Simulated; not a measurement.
Computed with DFT PBE, scalar-relativistic, plane waves, PAW. All cells share a 420 eV cutoff and Γ-centred k meshes spaced at most about 0.3 Å⁻¹ (about 0.25 or finer for metals, 2π included). Collinear spin in cells that started with moments and kept them past the coarse steps, no spin elsewhere.

All energies are static (0 K, no zero-point motion).

Two relaxed structures of TiAsSe3:

A. (site moments under 0.1 μB)

Space group Pm-3m (No. 221). a = 4.914 Å, b = 4.914 Å, c = 4.914 Å, α = 90.00°, β = 90.00°, γ = 90.00°
| atom | site | symmetry | x | y | z |
| --- | --- | --- | --- | --- | --- |
| Ti | 1b | m-3m | 0.5000 | 0.5000 | 0.5000 |
| As | 1a | m-3m | 0.0000 | 0.0000 | 0.0000 |
| Se | 3c | 4/mm.m | 0.5000 | 0.5000 | 0.0000 |

B. (no spin)

Space group R32:H (No. 155). a = 6.650 Å, b = 6.650 Å, c = 10.543 Å, α = 90.00°, β = 90.00°, γ = 120.00°
```csv
atom,site,symmetry,x,y,z
Ti,3a,32,0.0000,0.0000,0.0000
As,3b,32,0.3333,0.6667,0.1667
Se,9d,.2,0.0000,0.6407,0.0000
```

Problem. Which would you expect to be lower, and how large is the difference?

Solution. B is lower, by 95 meV/atom. A has the cubic perovskite type, space group Pm-3m (No. 221), 23.7 Å³/atom and no gap on its mesh; B has space group R32 (No. 155), 26.9 Å³/atom and no gap. Counting As or Se atoms around Ti (for each partner element, those within 1.25 times its shortest distance or 1.15 times the sum of covalent radii, where it is the nearest in units of that sum or under 1.3), A has Ti 6 and B has Ti 3. The lower one is the more open, so pressure narrows the difference. In A, Ti has 6 Se at 2.46 Å; As has 12 Se at 3.47 Å (long against covalent radii, as for large ions); Se has 2 Ti at 2.46 Å, 4 As at 3.47 Å and 8 Se at 3.47 Å. In B, around Ti lie 3 Se at 2.39 Å; As is surrounded by 6 Se at 2.77 Å; Se has 1 Ti at 2.39 Å and 2 As at 2.77 Å. Both come from invented guesses.

In R32 an odd number of electrons in the primitive cell allows no gap without spin; a larger cell or a magnetic state could open one. Cells relaxed within their symmetry can be saddle points.

Time and hardware: of two of the runs behind this (PBE cell relaxation; inputs of 5 atoms), the shorter needed 2.3 min of wall time and the longer 3.1 min, on one thread of Arm Neoverse V1. Launch command: `dft run input.yaml --threads 1 --pin off --max-ram 2560MiB --backend cpu --events-out ev --progress --plain --runs-dir out`. The hosts were shared, and the program was a development build.
